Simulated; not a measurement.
Input

```yaml
crystal:
  lattice:
    - [5.0392626881, 0.0, 0.0]
    - [-2.519631344, 4.3641295042, 0.0]
    - [0.0, 0.0, 8.3045220083]
  atoms:
    - { symbol: Rb, position: [0.3333333333, 0.6666666667, 0.25] }
    - { symbol: Rb, position: [0.6666666667, 0.3333333333, 0.75] }
hamiltonian:
  xc: pbe
  pseudopotentials:
    kind: paw
    paw:
      Rb: "pseudopotentials/Rb.paw"
basis:
  ecutwfc: 420
  fft_grid_basis: typed
kpoints:
  mp_grid: { grid: [12, 12, 7], shift: [0, 0, 0] }
magnetization:
  spin_polarized: false
scf:
  occupations: { method: fermi_dirac, width: 0.1 }
output:
  stress: true
```

Terminal output

```
Engine: dft, x86_64-unknown-linux-gnu
Pseudopotentials: kind: paw
Pseudopotential: Rb, paw, valence charge 9, recommended cutoff 420 eV (normal) 
Functional definition: PBE
  parameter kappa = 0.804
  parameter beta = 0.06672455060314922
  exchange = pbe_x(kappa = kappa, mu = beta*pi^2/3)
  correlation = pbe_c(beta = beta)
Crystal: 2 atoms, lattice volume = 182.633 Å³
Basis set: ecut = 420 eV, 3597 PW (Γ)
Bands: 13, of which v1, the nominal top of the filled ones, is band 9 counted from 1 (8 counted from 0)
Symmetry: 24 space group operations
Space group: P63/mmc (ITA 194), of the structure as read, at distance tolerance 5.7e-5 Å
k-points: 76 of 1008
Non-local potential: Rb, projectors of the file, l = 0: 3, l = 1: 2, l = 2: 2
PAW form: soft (Blöchl's): semilocal exchange-correlation on the pseudo side does not see the compensation charge
PAW one-centre angular grid: Rb, 110 points (default); XC on 64 Gauss nodes
Initial density: superposition of atomic densities (neutral atoms: chi_scale 0, normalization atom), corrected by the library's trained network
Initial wavefunctions: pseudopotential atomic-orbital guess
Functional: x = pbe(κ = 0.804, μ = 0.2195149727645171), c = pbe(β = 0.06672455060314922)
SCF iter   1: F=—  HF=-6534.730050 eV  |F-HF|=—  |Δ(HF+E_count)|=         —  Δρ=2.40e-4  dr2=2.50e-4  ethr=1.77e-3  ⟨swp⟩=7.4  Hψ=6572  notcnv=0
SCF iter   2: F=—  HF=-6534.730942 eV  |F-HF|=—  |Δ(HF+E_count)|=   8.92e-4  Δρ=1.67e-4  dr2=1.26e-4  ethr=1.39e-6  ⟨swp⟩=3.5  Hψ=2865  notcnv=0
SCF iter   3: F=—  HF=-6534.730966 eV  |F-HF|=—  |Δ(HF+E_count)|=   2.42e-5  Δρ=1.00e-4  dr2=3.30e-5  ethr=7.01e-7  ⟨swp⟩=1.8  Hψ=1069  notcnv=0
SCF iter   4: F=—  HF=-6534.730931 eV  |F-HF|=—  |Δ(HF+E_count)|=   3.51e-5  Δρ=7.82e-5  dr2=8.58e-6  ethr=1.83e-7  ⟨swp⟩=1.5  Hψ=1040  notcnv=0
SCF iter   5: F=—  HF=-6534.730932 eV  |F-HF|=—  |Δ(HF+E_count)|=   1.01e-6  Δρ=2.29e-5  dr2=1.08e-6  ethr=4.77e-8  ⟨swp⟩=1.8  Hψ=1071  notcnv=0
SCF iter   6: F=-6534.730932 eV  HF=-6534.730932 eV  |F-HF|=9.55e-11  |Δ(HF+E_count)|=   5.10e-8  Δρ=6.17e-6  dr2=9.80e-8  ethr=5.56e-10  ⟨swp⟩=3.9  Hψ=4245  notcnv=0
SCF 1 converged in 6 iterations: F = -6534.730932 eV  dr2 = 9.80e-8
SCF converged after 6 iterations
Free energy (F): -6534.730932 eV
Harris-Foulkes:  -6534.730932 eV  (|F-HF|=9.55e-11)
Internal energy: -6534.671500 eV  (E = F + TS)
E sigma→0 (E₀):  -6534.701216 eV
Entropy (-TS):   -0.059432 eV (-29.716 meV/atom)
Fermi energy:    1.923610 eV
--- Per-component energies (eV) ---
  E_band       = -238.042188
  E_kinetic    = 381.503038
  E_local      = -1419.001305  (includes V_loc(G=0)·N_el)
  E_nonlocal   = 347.161159
  E_hartree    = 398.264671
  E_xc         = -258.495189
  E_vxc        = -270.296251  (∫ρ·V_xc dr)
  E_paw        = -5236.038632  (= ΣΔE_a)
  E_vpaw       = -73.944839  (= ΣTr[D̂ρ^β])
  E_aug_tail   = -0.000002  (compensation charges beyond the density's cutoff)
  E_ewald      = -748.065241
  E_smearing   = -0.059432  (= −TS)
  E_closure    = -0.000000  (closes the sum)
  Σ components = -6534.730932   (vs F -6534.730932, Δ=0.00e0)
--- Stress (GPa, compression-positive) ---
        0.025662       0.000000      -0.000000
        0.000000       0.025662      -0.000000
       -0.000000      -0.000000      -0.020232
  P = ⅓ Tr σ = 0.0104 GPa (0.104 kbar)
```

Time and hardware: the PBE equation of state behind this (2 atoms in its input) took 10 s of wall time on one thread (processor not recorded). The program was a development build.
